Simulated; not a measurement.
Level of theory: DFT PBE, scalar-relativistic, plane waves, PAW. All cells share a 420 eV cutoff and Γ-centred k meshes spaced at most about 0.3 Å⁻¹ (about 0.25 or finer for metals, 2π included). No spin polarisation.

These are static total energies at zero pressure.

Two forms of Zr₂AlN₃ were relaxed alike.

A.

```
CELL_PARAMETERS angstrom
3.38863 0.00000 0.00000
-1.69431 2.93464 0.00000
0.00000 0.00000 8.37225
ATOMIC_POSITIONS crystal
Zr 0.33333 0.66667 0.01251
Zr 0.66667 0.33333 0.66096
Al 0.00000 0.00000 0.32851
N 0.66667 0.33333 0.91424
N 0.00000 0.00000 0.56010
N 0.33333 0.66667 0.27367
```

B.

```
CELL_PARAMETERS angstrom
3.13544 0.00000 0.00000
-1.56772 2.71537 0.00000
0.00000 0.00000 7.78119
ATOMIC_POSITIONS crystal
Zr 0.33333 0.66667 0.16802
Zr 0.66667 0.33333 0.83198
Al 0.00000 0.00000 0.50000
N 0.33333 0.66667 0.64370
N 0.66667 0.33333 0.35630
N 0.00000 0.00000 0.00000
```

Question: Which is lower in energy, and by how much?

Answer: B is lower, by 204 meV/atom. A has Zr and Al ordered on zinc blende sites, space group P3m1 (No. 156), 13.9 Å³/atom and no gap on its mesh; B has Zr and Al ordered on rock salt sites, space group P-3m1 (No. 164), 11.0 Å³/atom and no gap. Counting N atoms around Al and Zr (those within 1.25 times the shortest such distance or 1.15 times the sum of covalent radii), A has Zr 4, Al 4 and B has Zr 6, Al 6. The denser one is the lower, and pressure would at first widen the difference. In A, Zr on its first site is surrounded by 4 N at 2.12–2.19 Å; around Al lie 4 N at 1.94–2.01 Å; N on its first site has 4 Zr at 2.12 Å; 3 more sites not described. In B, Zr is surrounded by 6 N at 2.23–2.33 Å, 9 Zr at 3.14–3.18 Å and 3 Al at 3.15 Å; Al has 6 N at 2.13 Å, 6 Al at 3.14 Å and 6 Zr at 3.15 Å; N on a site of symmetry 3m is surrounded by 3 Al at 2.13 Å and 3 Zr at 2.33 Å; 1 more site not described. Both come from invented guesses.

Cells relaxed within their symmetry can be saddle points.
